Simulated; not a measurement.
Notes on Mg2Cu4Si2Se7

```yaml
crystal:
  lattice:
    - [7.79563, 0.04634, -0.03552]
    - [0.03960, 6.83824, 0.08277]
    - [-0.02906, 0.07923, 6.33974]
  atoms:
    - { symbol: Si, position: [0.00178, 0.32413, 0.00298] }
    - { symbol: Si, position: [0.50388, 0.67973, 0.50115] }
    - { symbol: Cu, position: [0.25961, 0.18208, 0.49181] }
    - { symbol: Cu, position: [0.24125, 0.82077, 0.99165] }
    - { symbol: Cu, position: [0.74533, 0.17898, 0.49618] }
    - { symbol: Cu, position: [0.74959, 0.82185, 0.00204] }
    - { symbol: Mg, position: [0.00323, 0.65956, 0.50150] }
    - { symbol: Mg, position: [0.50441, 0.34925, 0.99511] }
    - { symbol: Se, position: [0.23540, 0.15736, 0.11804] }
    - { symbol: Se, position: [0.26682, 0.84143, 0.62843] }
    - { symbol: Se, position: [0.76161, 0.16098, 0.11589] }
    - { symbol: Se, position: [0.00278, 0.30250, 0.65197] }
    - { symbol: Se, position: [0.50035, 0.69921, 0.15240] }
    - { symbol: Se, position: [0.00170, 0.64308, 0.11700] }
    - { symbol: Se, position: [0.49858, 0.35703, 0.61084] }
```

Method: r2SCAN, collinear spin; PAW, plane waves to 500 eV, 3×3×3 (shifted by 0, 0.5, 0 steps) mesh, fermi-dirac occupations (width 0.0311 eV), atoms fixed.

The state carries no moments; the state need not be the lowest.

**Stress.** The pressure is 2.1 GPa (compression positive), so with the atoms held at these fractions the cell would first expand; the forces are large, so a full relaxation may end otherwise. The principal stresses -0.4, 1.8, 4.8 GPa differ, so its shape would change too.
**Forces.** The largest is on Si2: 2.64 eV/Å, components (1.84, 0.89, 1.67). It makes 128° with the line to a nearest neighbour, Se13 at 2.21 Å.
**Formation energy.** -0.41 eV an atom against the elements' usual phases (free molecules for gases, crystals otherwise, with no correction for O₂ or N₂), so it is bound against them; other compounds may still compete. Relaxing would lower it.
**Charges.** Bader charges in e: Mg +1.56 to +1.64, Cu +0.36 to +0.41, Si +1.28 to +2.21, Se -1.21 to -1.15. In the mean Si gives up most and Se takes most.
**Electronic structure.** The gap on the k mesh is 1.28 eV; the mesh may miss the band edges, so the true gap of this level can be smaller.

Origin: a cell with a point defect, so it need not be a known compound. Caveats: an odd or shifted mesh can miss the band edges, so this level's true gap may be smaller; atoms or cell far from equilibrium.

The run behind this (15 atoms in its input) took 9.5 min of wall time on 2 threads (processor not recorded). The program was a development build.
